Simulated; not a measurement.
The elements of this relaxed trial crystal are hidden behind letters.

```
lattice vectors (Å)
   4.4925    0.0000    0.0000
  -0.8763    4.4188    0.0000
  -0.9069   -0.5277    5.2387
fractional positions
X 0.8698 0.8156 0.7397
Z 0.8467 0.3034 0.3157
Z 0.3868 0.4266 0.9975
Z 0.3008 0.8426 0.3256
Q 0.0959 0.1118 0.1214
```

Theory: DFT PBE, scalar-relativistic, plane waves, PAW. Settings of the last relaxation (5-atom cell): 420 eV, 10×10×8 k points, Gaussian smearing of 0.10 eV, no spin polarisation.

| Item | Value |
| --- | --- |
| Space group | P1 (No. 1) |
| Conventional cell | a = 4.493 Å, b = 4.505 Å, c = 5.343 Å, α = 93.7°, β = 99.8°, γ = 101.2° |
| Volume per atom | 20.80 Å³ |
| Density | 4.34 g/cm³ |
| Energy over the elements | −0.10 eV/atom |
| Gap on the 10×10×8 mesh of the 5-atom cell | 0 eV (a metal) |

Energies are uncorrected and count from the elements' standard states at the same level.

Q: X is an s-block element of period 4, Z is a p-block element of period 4 and Q is a p-block element of period 2. Which elements are they?

A: X = Ca, Z = Ge, Q = N, so the formula is CaGe3N. Density times volume gives a mean mass of 4.34 × 20.80/1.6605 = 54.4 u per atom, and this set has 54.4 u. Among the elements that the hints allow, noble gases aside, only these give it. Ca is surrounded by 1 N at 2.32 Å, 8 Ge at 3.09–3.37 Å and 1 Ge at 3.69 Å; around Ge on its first site lie 1 N at 1.93 Å, 1 Ge at 2.62 Å, 2 Ge at 2.84–2.90 Å, 2 Ca at 3.10–3.26 Å and 2 Ge at 3.18 Å; N has 3 Ge at 1.93–1.96 Å and 1 Ca at 2.32 Å; 2 more sites not described.

This cell was reached by moving the atoms of another relaxed cell at random and relaxing again, last within the group found; it had no such test of its own. Another cell of CaGe3N relaxed alike, in Pm, lies 92 meV/atom lower, so this cell isn't the stable form at this level.

Wall times, where recorded: PBE single point (10 atoms), 21 s; PBE cell relaxation (3 runs, 5 to 10 atoms), 5.5 to 13 min each. They ran on one thread of Intel Xeon at 2.7 GHz. Launch command: `dft run input.yaml --threads 1 --pin off --max-ram 2560MiB --backend cpu --events-out ev --progress --plain --runs-dir out`. The times give a sense of scale, and aren't a controlled comparison. The hosts were shared with other jobs. The program was a development build.
